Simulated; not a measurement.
# GeSe (wurtzite type): from bands to localised orbitals, part 2 of 3

Aim: build maximally localised Wannier functions for GeSe (wurtzite type) from several sets of trial orbitals, and check spreads and centres, and how well the models interpolate the bands. The runs, in order: PBE, anion s p, 6×6×4; PBE, anion s p, 6×6×2; PBE, anion p, 6×6×4; PBE, all s p, disentangled, 6×6×4; r2SCAN, anion s p, 6×6×4; r2SCAN, anion p, 6×6×4; HSE06, anion s p, 6×6×4 (level, trial orbitals, Wannier mesh).

Plane waves, PAW. The steps go on from the part before.

**4. PBE, anion p, 6×6×4**

input.yaml reads:

```yaml
crystal:
  lattice:
    - [4.7590845956, 0.0, 0.0]
    - [-2.3795422978, 4.1214881585, 0.0]
    - [0.0, 0.0, 5.8306805689]
  atoms:
    - { symbol: Ge, position: [0.3333333333, 0.6666666667, -0.0317964607] }
    - { symbol: Ge, position: [0.6666666667, 0.3333333333, 0.4682035393] }
    - { symbol: Se, position: [0.3333333333, 0.6666666667, 0.4067964607] }
    - { symbol: Se, position: [0.6666666667, 0.3333333333, 0.9067964607] }
kpoints:
  mp_grid: { grid: [6, 6, 4] }
  band_path:
    path:
      - [[0.0, 0.0, 0.0], [0.5, 4.565238779415e-17, -1.578594549419e-34], [0.3333333333333, 0.3333333333333, -3.049113607875e-34], [0.0, 0.0, 0.0], [-1.725331198435e-52, -1.302197710267e-50, 0.5], [0.5, 4.565238779415e-17, 0.5], [0.3333333333333, 0.3333333333333, 0.5], [-1.725331198435e-52, -1.302197710267e-50, 0.5]]
      - [[0.5, 4.565238779415e-17, 0.5], [0.5, 4.565238779415e-17, -1.578594549419e-34]]
      - [[0.3333333333333, 0.3333333333333, 0.5], [0.3333333333333, 0.3333333333333, -3.049113607875e-34]]
    npoints: 10
hamiltonian:
  xc: pbe
scf:
  occupations: { method: fixed }
  n_extra_bands: 6
output:
  forces: false
  stress: false
  eigenvalues: true
  wannier:
    kmesh: [6, 6, 4]
    projections: [{ species: Se, l: p, shell: 4 }]
    minimise: true
    write_hr: true
    conv_tol: 1.0e-08
    max_iter: 3000
  write_density: true
  write_potential: true
  elf: true
  volumetric_format: npy
```

Command:

```console
> dft run input.yaml --threads 4 --pin off --max-ram 3686MiB --backend cpu --events-out ev --progress --plain --runs-dir out
```

Log:

```text
Warning: RAYON_NUM_THREADS=4 ignored (pool sized by the plan → 4); use --threads N
scf.n_extra_bands = 6 over 30 filled bands (N_el = 60.0): the run solves 36 bands
Engine: dft, aarch64-unknown-linux-gnu
Pseudopotentials: kind: paw
Pseudopotential: Ge, paw, valence charge 14, recommended cutoff 420 eV (normal), Ge.paw
Pseudopotential: Se, paw, valence charge 16, recommended cutoff 420 eV (normal), Se.paw
Functional definition: PBE
  parameter kappa = 0.804
  parameter beta = 0.06672455060314922
  exchange = pbe_x(kappa = kappa, mu = beta*pi^2/3)
  correlation = pbe_c(beta = beta)
Crystal: 4 atoms, lattice volume = 114.366 Å³
Basis set: ecut = 420 eV, 2197 PW (Γ)
Bands: 36, of which v1, the nominal top of the filled ones, is band 30 counted from 1 (29 counted from 0)
Symmetry: 12 space group operations
Space group: P63mc (ITA 186), of the structure as read, at distance tolerance 4.9e-5 Å
k-points: 21 of 144 (time reversal used)
Non-local potential: Ge, projectors of the file, l = 0: 2, l = 1: 2, l = 2: 3, l = 3: 1
Non-local potential: Se, projectors of the file, l = 0: 2, l = 1: 2, l = 2: 3, l = 3: 1
PAW form: soft (Blöchl's): semilocal exchange-correlation on the pseudo side does not see the compensation charge
PAW one-centre angular grid: Ge, 590 points (default); XC on 64 Gauss nodes
PAW one-centre angular grid: Se, 590 points (default); XC on 64 Gauss nodes
Initial density: superposition of atomic densities (neutral atoms: chi_scale 0, normalization atom), corrected by the library's trained network
Initial wavefunctions: pseudopotential atomic-orbital guess
Functional: x = pbe(κ = 0.804, μ = 0.2195149727645171), c = pbe(β = 0.06672455060314922)
SCF iter   1: F=—  HF=-19528.615844 eV  |F-HF|=—  |Δ(HF+E_count)|=         —  Δρ=2.75e-3  dr2=1.48e-2  ethr=1.77e-3  ⟨swp⟩=4.2  Hψ=2417  notcnv=0  defer=58
preconditioner: auto → Resta (q_TF=auto, 2.450 Å⁻¹)  ε∞=4.1  [insulator: Δε(μ)=0.956 eV  Ē_g=8.837 eV  n_scr=22 (ndim 8)  ℏωp=15.5 eV  f_vac=0.161  ε∞_Penn≈4.1]
SCF iter   2: F=—  HF=-19528.611904 eV  |F-HF|=—  |Δ(HF+E_count)|=   3.94e-3  Δρ=1.13e-3  dr2=2.17e-3  ethr=2.47e-5  ⟨swp⟩=2.0  Hψ=1151  notcnv=0  defer=82
SCF iter   3: F=—  HF=-19528.612090 eV  |F-HF|=—  |Δ(HF+E_count)|=   1.86e-4  Δρ=4.33e-4  dr2=3.85e-4  ethr=3.61e-6  ⟨swp⟩=2.6  Hψ=1238  notcnv=0  defer=82
SCF iter   4: F=—  HF=-19528.612281 eV  |F-HF|=—  |Δ(HF+E_count)|=   1.91e-4  Δρ=1.70e-4  dr2=7.38e-5  ethr=6.42e-7  ⟨swp⟩=2.0  Hψ=964  notcnv=0  defer=72
SCF iter   5: F=—  HF=-19528.612371 eV  |F-HF|=—  |Δ(HF+E_count)|=   9.01e-5  Δρ=5.33e-5  dr2=6.12e-6  ethr=1.23e-7  ⟨swp⟩=2.0  Hψ=923  notcnv=0  defer=36
SCF iter   6: F=—  HF=-19528.612389 eV  |F-HF|=—  |Δ(HF+E_count)|=   1.72e-5  Δρ=1.76e-5  dr2=3.63e-7  ethr=1.02e-8  ⟨swp⟩=2.0  Hψ=1141  notcnv=0  defer=48
SCF iter   7: F=-19528.612390 eV  HF=-19528.612390 eV  |F-HF|=1.26e-7  |Δ(HF+E_count)|=   9.91e-7  Δρ=7.67e-6  dr2=5.79e-8  ethr=1.67e-10  ⟨swp⟩=8.6  Hψ=2757  notcnv=0
SCF 1 converged in 7 iterations: F = -19528.612390 eV  dr2 = 5.79e-8
NSCF: frozen V_eff on 93 k-points
NSCF: frozen V_eff on 24 k-points
the Wannier pass solved 24 of the 144 points of its mesh, and has the states at the others by symmetry: states obtained by the crystal's operations at points that were solved too leave a residual of 2.04e-13 eV (read by the count's bands and the next), within 6.67e-6 eV
SCF converged after 7 iterations
Free energy (F): -19528.612390 eV
Harris-Foulkes:  -19528.612390 eV  (|F-HF|=1.26e-7)
Internal energy: -19528.612390 eV  (E = F + TS)
E sigma→0 (E₀):  -19528.612390 eV
Fermi energy:    6.320576 eV
--- Per-component energies (eV) ---
  E_band       = -1186.482746
  E_kinetic    = 453.613660
  E_local      = -10639.924450  (includes V_loc(G=0)·N_el)
  E_nonlocal   = -364.607602
  E_hartree    = 4926.774089
  E_xc         = -358.098635
  E_vxc        = -322.886425  (∫ρ·V_xc dr)
  E_paw        = -7850.399855  (= ΣΔE_a)
  E_vpaw       = -166.214776  (= ΣTr[D̂ρ^β])
  E_aug_tail   = -0.000542  (compensation charges beyond the density's cutoff)
  E_ewald      = -5695.969055
  E_smearing   = -0.000000  (= −TS)
  E_closure    = 0.000000  (closes the sum)
  Σ components = -19528.612390   (vs F -19528.612390, Δ=0.00e0)
--- Band table (eV; the first three rows and the last of 21) ---
  k-point 0: bands = ["-41.3841", "-41.3841", "-41.3792", "-41.3792", "-41.3789", "-41.3789", "-41.3726", "-41.3726", "-41.3726", "-41.3726", "-18.4845", "-18.4845", "-18.4844", "-18.4844", "-18.4669", "-18.4603", "-18.4603", "-18.4595", "-18.4554", "-18.4554", "-7.7377", "-6.2914", "-1.4050", "0.8852", "1.8228", "2.6159", "2.6159", "4.1163", "4.1902", "4.1902", "7.2647", "7.2647", "9.2356", "9.2356", "10.6135", "11.4113"]
  k-point 1: bands = ["-41.3841", "-41.3841", "-41.3792", "-41.3792", "-41.3790", "-41.3790", "-41.3726", "-41.3726", "-41.3726", "-41.3726", "-18.4846", "-18.4846", "-18.4845", "-18.4845", "-18.4657", "-18.4605", "-18.4595", "-18.4595", "-18.4561", "-18.4561", "-7.5674", "-6.5577", "-1.2813", "0.2013", "2.6694", "2.8030", "2.8030", "3.9045", "3.9045", "4.9922", "7.4213", "7.4213", "8.7689", "8.7689", "8.8752", "11.3441"]
  k-point 2: bands = ["-41.3841", "-41.3841", "-41.3791", "-41.3791", "-41.3791", "-41.3791", "-41.3726", "-41.3726", "-41.3726", "-41.3726", "-18.4846", "-18.4846", "-18.4846", "-18.4846", "-18.4629", "-18.4629", "-18.4577", "-18.4577", "-18.4577", "-18.4577", "-7.1086", "-7.1086", "-0.7421", "-0.7421", "3.3056", "3.3056", "3.3056", "3.3056", "4.5611", "4.5611", "7.9653", "7.9653", "7.9653", "7.9653", "8.8782", "8.8782"]
  k-point 20: bands = ["-41.3841", "-41.3841", "-41.3791", "-41.3791", "-41.3791", "-41.3791", "-41.3726", "-41.3726", "-41.3726", "-41.3726", "-18.4851", "-18.4851", "-18.4835", "-18.4835", "-18.4625", "-18.4625", "-18.4580", "-18.4580", "-18.4573", "-18.4573", "-6.6781", "-6.6781", "-2.2939", "-2.2939", "2.0913", "2.0913", "4.2366", "4.2366", "6.3206", "6.3206", "7.7093", "7.7093", "8.4513", "8.4513", "10.6724", "10.6724"]
Wannier search: line search 1 of at most 3000: gauge-dependent spread (as the search counts it) 1.9441507 Å², largest recent change 4.5e-1 Å² and fall left 1.9e-3 Å² against conv_tol 1.0e-8 Å², 0 stops escaped
```

Wall time 9.5 s (4 threads of Arm Neoverse V1, shared host); peak memory 0.51 GiB.

wannier.win, as written (k points left out):

```
! dft wannier90 interface
! projections by site (counted from 0) and shell: 2 4P, 3 4P
! states of the run's bands (counted from 1): 25-30
! their least projectability: 0.3171
num_bands = 6
num_wann  = 6
num_iter  = 2000
conv_tol = 1e-8
conv_window = 5
guiding_centres = true
shell_list = 2 1
write_hr = true

begin unit_cell_cart
Ang
  4.75908459557183  0.0  0.0
  -2.379542297785915  4.1214881585243965  0.0
  0.0  0.0  5.8306805689
end unit_cell_cart

begin atoms_frac
Ge  0.3333333333333333  0.6666666666666666  -0.0317964607
Ge  0.6666666666666666  0.3333333333333333  0.4682035393
Se  0.3333333333333333  0.6666666666666666  0.4067964607
Se  0.6666666666666666  0.3333333333333333  0.9067964607
end atoms_frac

mp_grid = 6 6 4
```

wannier.win names the bands that the functions span: 25-30 (counted from 1; 30 are filled).

The head of wannier.spreads.toml:

```toml
omega_i_ang2 = 25.998446170733686
omega_d_ang2 = 0.31630660042694275
omega_od_ang2 = 1.6219097389330195
omega_total_ang2 = 27.936662510093647
least_projectability = 0.3171002583400128
b_vectors_match_mmn = true
n_iter = 40
converged = true
rejected_fitted_steps = 2
```

The functions (centres in Å, on-site energies from the top of the filled bands):

```
n       x      y      z  spread (Å²)  on-site (eV)  nearest atoms  distance (Å)
1  -0.019  2.737  1.650        4.679        -2.780            Se3          0.72
2   0.193  2.448  2.417        4.645        -2.687            Se3          0.36
3  -0.163  3.064  2.417        4.645        -2.687            Se3          0.36
4   2.398  1.385  4.565        4.679        -2.780            Se4          0.72
5   2.187  1.673  5.332        4.645        -2.687            Se4          0.36
6   2.542  1.057  5.332        4.645        -2.687            Se4          0.36
```

The largest hoppings ⟨m, 0|H|n, R⟩, one of each Hermitian pair (signs follow the phases of the functions):

```
m  n      R  distance (Å)  t (eV)
5  6  0 1 0          4.05   0.596
3  2  0 1 0          4.05   0.596
1  1  0 0 1          5.83  -0.514
4  4  0 0 1          5.83  -0.514
3  2  1 1 0          4.45  -0.470
6  5  1 0 0          4.45  -0.469
5  6  1 1 0          4.45  -0.469
2  3  1 0 0          4.45  -0.469
```

Interpolated bands at the corners of the path, eV from the top of the filled bands:

```csv
point,e1,e2,e3,e4,e5,e6
Γ,-4.56,-3.77,-3.77,-2.27,-2.20,-2.20
M,-4.74,-4.46,-3.67,-2.60,-2.21,-0.55
K,-5.11,-4.19,-4.19,-3.08,-0.29,-0.29
Γ,-4.56,-3.77,-3.77,-2.27,-2.20,-2.20
A,-3.08,-3.08,-3.08,-3.08,-1.83,-1.83
L,-3.69,-3.69,-2.62,-2.62,-0.99,-0.99
H,-4.29,-4.29,-2.15,-2.15,-0.07,-0.07
A,-3.08,-3.08,-3.08,-3.08,-1.83,-1.83
L,-3.69,-3.69,-2.62,-2.62,-0.99,-0.99
M,-4.74,-4.46,-3.67,-2.60,-2.21,-0.55
H,-4.29,-4.29,-2.15,-2.15,-0.07,-0.07
K,-5.11,-4.19,-4.19,-3.08,-0.29,-0.29
```

Along the path each interpolated band stays within 0.03, 0.05, 0.05, 0.04, 0.04, 0.10 eV of the nearest computed level, from the lowest band up.

**5. PBE, all s p, disentangled, 6×6×4**

Edit input.yaml of step 4 so:

```diff
@@ -22,3 +22,3 @@
   occupations: { method: fixed }
-  n_extra_bands: 6
+  n_extra_bands: 16
 output:
@@ -29,3 +29,7 @@
     kmesh: [6, 6, 4]
-    projections: [{ species: Se, l: p, shell: 4 }]
+    projections:
+      - { species: Se, l: s, shell: 4 }
+      - { species: Se, l: p, shell: 4 }
+      - { species: Ge, l: s, shell: 4 }
+      - { species: Ge, l: p, shell: 4 }
     minimise: true
@@ -34,2 +38,3 @@
     max_iter: 3000
+    disentanglement: { window: [-19.68, 23.25], frozen_window: [-1.68, 8.75] }
   write_density: true
```

Command:

```console
> dft run input.yaml --threads 4 --pin off --max-ram 3686MiB --backend cpu --events-out ev --progress --plain --runs-dir out
```

Log:

```text
Warning: RAYON_NUM_THREADS=4 ignored (pool sized by the plan → 4); use --threads N
scf.n_extra_bands = 16 over 30 filled bands (N_el = 60.0): the run solves 46 bands
[... 9 set-up lines as earlier in the session ...]
Crystal: 4 atoms, lattice volume = 114.366 Å³
Basis set: ecut = 420 eV, 2197 PW (Γ)
Bands: 46, of which v1, the nominal top of the filled ones, is band 30 counted from 1 (29 counted from 0)
[... 2 set-up lines as earlier in the session ...]
k-points: 21 of 144 (time reversal used)
[... 8 set-up lines as earlier in the session ...]
SCF iter   1: F=—  HF=-19528.615612 eV  |F-HF|=—  |Δ(HF+E_count)|=         —  Δρ=2.76e-3  dr2=1.50e-2  ethr=1.77e-3  ⟨swp⟩=4.3  Hψ=3124  notcnv=0  defer=261
preconditioner: auto → Resta (q_TF=auto, 2.450 Å⁻¹)  ε∞=2.5  [insulator: Δε(μ)=0.956 eV  Ē_g=12.837 eV  n_scr=22 (ndim 8)  ℏωp=15.5 eV  f_vac=0.161  ε∞_Penn≈2.5]
SCF iter   2: F=—  HF=-19528.611793 eV  |F-HF|=—  |Δ(HF+E_count)|=   3.82e-3  Δρ=9.87e-4  dr2=1.33e-3  ethr=2.50e-5  ⟨swp⟩=2.0  Hψ=1280  notcnv=0  defer=292
SCF iter   3: F=—  HF=-19528.612114 eV  |F-HF|=—  |Δ(HF+E_count)|=   3.21e-4  Δρ=4.55e-4  dr2=3.42e-4  ethr=2.22e-6  ⟨swp⟩=2.0  Hψ=1396  notcnv=0  defer=292
SCF iter   4: F=—  HF=-19528.612330 eV  |F-HF|=—  |Δ(HF+E_count)|=   2.17e-4  Δρ=1.26e-4  dr2=3.58e-5  ethr=5.71e-7  ⟨swp⟩=2.0  Hψ=1032  notcnv=0  defer=264
SCF iter   5: F=—  HF=-19528.612381 eV  |F-HF|=—  |Δ(HF+E_count)|=   5.05e-5  Δρ=3.79e-5  dr2=2.61e-6  ethr=5.96e-8  ⟨swp⟩=2.0  Hψ=995  notcnv=0  defer=190
SCF iter   6: F=—  HF=-19528.612389 eV  |F-HF|=—  |Δ(HF+E_count)|=   8.54e-6  Δρ=1.46e-5  dr2=2.06e-7  ethr=4.35e-9  ⟨swp⟩=2.0  Hψ=1205  notcnv=0  defer=214
SCF iter   7: F=-19528.612390 eV  HF=-19528.612390 eV  |F-HF|=1.23e-7  |Δ(HF+E_count)|=   2.21e-7  Δρ=5.08e-6  dr2=2.49e-8  ethr=1.67e-10  ⟨swp⟩=10.7  Hψ=4838  notcnv=0
SCF 1 converged in 7 iterations: F = -19528.612390 eV  dr2 = 2.49e-8
NSCF: frozen V_eff on 93 k-points
NSCF: frozen V_eff on 24 k-points
the Wannier pass solved 24 of the 144 points of its mesh, and has the states at the others by symmetry: states obtained by the crystal's operations at points that were solved too leave a residual of 2.57e-13 eV (read by the count's bands and the next), within 6.67e-6 eV
NSCF: frozen V_eff on 24 k-points
the Wannier pass solved 24 of the 144 points of its mesh, and has the states at the others by symmetry: states obtained by the crystal's operations at points that were solved too leave a residual of 4.18e-13 eV (read by the count's bands and the next), within 6.67e-6 eV
SCF converged after 7 iterations
Free energy (F): -19528.612390 eV
Harris-Foulkes:  -19528.612390 eV  (|F-HF|=1.23e-7)
Internal energy: -19528.612390 eV  (E = F + TS)
E sigma→0 (E₀):  -19528.612390 eV
Fermi energy:    6.320608 eV
--- Per-component energies (eV) ---
  E_band       = -1186.467651
  E_kinetic    = 453.615751
  E_local      = -10639.914199  (includes V_loc(G=0)·N_el)
  E_nonlocal   = -364.604208
  E_hartree    = 4926.765277
  E_xc         = -358.099152
  E_vxc        = -322.887137  (∫ρ·V_xc dr)
  E_paw        = -7850.406262  (= ΣΔE_a)
  E_vpaw       = -166.210771  (= ΣTr[D̂ρ^β])
  E_aug_tail   = -0.000542  (compensation charges beyond the density's cutoff)
  E_ewald      = -5695.969055
  E_smearing   = -0.000000  (= −TS)
  E_closure    = 0.000000  (closes the sum)
  Σ components = -19528.612390   (vs F -19528.612390, Δ=0.00e0)
--- Band table (eV; the first three rows and the last of 21) ---
  k-point 0: bands = ["-41.3840", "-41.3840", "-41.3791", "-41.3791", "-41.3788", "-41.3788", "-41.3725", "-41.3725", "-41.3725", "-41.3725", "-18.4839", "-18.4839", "-18.4838", "-18.4838", "-18.4663", "-18.4597", "-18.4597", "-18.4589", "-18.4548", "-18.4548", "-7.7377", "-6.2914", "-1.4049", "0.8853", "1.8228", "2.6159", "2.6159", "4.1163", "4.1902", "4.1902", "7.2647", "7.2647", "9.2357", "9.2357", "10.6136", "11.4115", "12.3968", "12.3968", "13.0495", "14.9915", "14.9915", "15.1871", "15.4641", "16.0056", "19.9287", "19.9287"]
  k-point 1: bands = ["-41.3840", "-41.3840", "-41.3791", "-41.3791", "-41.3789", "-41.3789", "-41.3725", "-41.3725", "-41.3725", "-41.3725", "-18.4839", "-18.4839", "-18.4839", "-18.4839", "-18.4650", "-18.4598", "-18.4589", "-18.4589", "-18.4554", "-18.4554", "-7.5674", "-6.5577", "-1.2813", "0.2014", "2.6694", "2.8030", "2.8030", "3.9045", "3.9045", "4.9922", "7.4214", "7.4214", "8.7689", "8.7689", "8.8752", "11.3442", "11.7186", "13.2568", "13.2568", "13.9022", "15.9452", "15.9452", "17.8755", "17.9532", "18.4520", "18.4520"]
  k-point 2: bands = ["-41.3840", "-41.3840", "-41.3790", "-41.3790", "-41.3790", "-41.3790", "-41.3725", "-41.3725", "-41.3725", "-41.3725", "-18.4840", "-18.4840", "-18.4840", "-18.4840", "-18.4623", "-18.4623", "-18.4571", "-18.4571", "-18.4571", "-18.4571", "-7.1086", "-7.1086", "-0.7420", "-0.7420", "3.3056", "3.3056", "3.3056", "3.3056", "4.5611", "4.5611", "7.9653", "7.9653", "7.9653", "7.9653", "8.8783", "8.8783", "12.5498", "12.5498", "15.4478", "15.4478", "15.4478", "15.4478", "18.1302", "18.1302", "18.1302", "18.1302"]
  k-point 20: bands = ["-41.3840", "-41.3840", "-41.3790", "-41.3790", "-41.3790", "-41.3790", "-41.3725", "-41.3725", "-41.3725", "-41.3725", "-18.4845", "-18.4845", "-18.4828", "-18.4828", "-18.4619", "-18.4619", "-18.4574", "-18.4574", "-18.4567", "-18.4567", "-6.6782", "-6.6782", "-2.2938", "-2.2938", "2.0913", "2.0913", "4.2366", "4.2366", "6.3206", "6.3206", "7.7093", "7.7093", "8.4513", "8.4513", "10.6725", "10.6725", "12.2139", "12.2139", "14.7151", "14.7151", "17.0472", "17.0472", "18.1454", "18.1454", "18.3823", "18.3823"]
Wannier search: line search 1 of at most 3000: gauge-dependent spread (as the search counts it) 9.6101617 Å², largest recent change 2.2e0 Å² and fall left 6.8e-3 Å² against conv_tol 1.0e-8 Å², 0 stops escaped
```

It took 24 s on 4 threads of Arm Neoverse V1, shared host; peak memory 0.7 GiB.

The windows are typed on the program's own energy scale, on which the last band filled by count tops at 6.39 eV.

The head of wannier.spreads.toml:

```toml
omega_i_ang2 = 21.69368641261906
omega_d_ang2 = 0.03535343702665504
omega_od_ang2 = 4.062724911325898
omega_total_ang2 = 25.79176476097161
least_projectability = 0.8388159081694817
b_vectors_match_mmn = true
n_iter = 40
converged = true
rejected_fitted_steps = 1
dis_converged = true
dis_n_iter = 230
dis_n_moved = 0
dis_level_miss = 0.0070076328493868245
```

The functions (centres in Å, on-site energies from the top of the filled bands):

```csv
n,x,y,z,spread (Å²),on-site (eV),nearest atoms,distance (Å)
1,0.464,3.016,2.210,1.379,-4.228,Se3,0.56
2,1.915,1.106,5.126,1.379,-4.228,Se4,0.56
3,0.000,2.748,2.910,1.316,-3.479,Se3,0.54
4,-0.464,3.016,2.210,1.379,-4.228,Se3,0.56
5,0.000,2.212,2.210,1.379,-4.228,Se3,0.56
6,2.380,1.374,5.825,1.316,-3.479,Se4,0.54
7,2.844,1.106,5.126,1.379,-4.228,Se4,0.56
8,2.380,1.910,5.126,1.379,-4.228,Se4,0.56
9,-0.576,3.080,0.009,1.911,-1.120,Ge1,0.69
10,1.804,1.041,2.924,1.911,-1.120,Ge2,0.69
11,0.000,2.748,-0.839,1.709,-0.465,Ge1,0.65
12,0.576,3.080,0.009,1.911,-1.120,Ge1,0.69
13,0.000,2.083,0.009,1.911,-1.120,Ge1,0.69
14,2.380,1.374,2.076,1.709,-0.465,Ge2,0.65
15,2.956,1.041,2.924,1.911,-1.120,Ge2,0.69
16,2.380,2.039,2.924,1.911,-1.120,Ge2,0.69
```

The largest hoppings ⟨m, 0|H|n, R⟩, one of each Hermitian pair (signs follow the phases of the functions):

```csv
m,n,R,distance (Å),t (eV)
1,5,0 0 0,0.93,2.853
7,8,0 0 0,0.93,-2.853
2,7,0 0 0,0.93,-2.853
1,4,0 0 0,0.93,2.853
4,5,0 0 0,0.93,-2.853
2,8,0 0 0,0.93,-2.853
1,3,0 0 0,0.88,-2.671
6,7,0 0 0,0.88,-2.671
2,6,0 0 0,0.88,-2.671
6,8,0 0 0,0.88,-2.671
3,5,0 0 0,0.88,2.671
3,4,0 0 0,0.88,2.671
9,12,0 0 0,1.15,-2.178
9,13,0 0 0,1.15,2.178
```

Interpolated bands at the corners of the path, eV from the top of the filled bands (the lowest 8 left out):

```
point     e9    e10   e11   e12   e13   e14   e15   e16
    Γ  -2.20  -2.20  0.88  0.88  2.88  2.88  4.26  6.86
    M  -2.21  -0.55  2.24  2.82  3.75  4.87  5.20  5.76
    K  -0.29  -0.29  2.27  2.27  2.89  5.26  5.26  5.80
    Γ  -2.20  -2.20  0.88  0.88  2.88  2.88  4.26  6.86
    A  -1.83  -1.83  1.58  1.58  1.58  1.58  2.50  2.50
    L  -0.99  -0.99  1.30  1.30  3.19  3.19  4.03  4.03
    H  -0.07  -0.07  1.32  1.32  2.06  2.06  4.80  4.80
    A  -1.83  -1.83  1.58  1.58  1.58  1.58  2.50  2.50
    L  -0.99  -0.99  1.30  1.30  3.19  3.19  4.03  4.03
    M  -2.21  -0.55  2.24  2.82  3.75  4.87  5.20  5.76
    H  -0.07  -0.07  1.32  1.32  2.06  2.06  4.80  4.80
    K  -0.29  -0.29  2.27  2.27  2.89  5.26  5.26  5.80
```

Along the path each interpolated band stays within 0.40, 0.24, 0.01, 0.01, 0.02, 0.01, 0.04, 0.01, 0.05, 0.06, 0.02, 0.20 and so on, 0.68 at most for the rest, eV of the nearest computed level, from the lowest band up; bands outside the frozen window needn't match, and between the mesh's points a coarse mesh lets the others stray too.

[end of part 2 of 3]
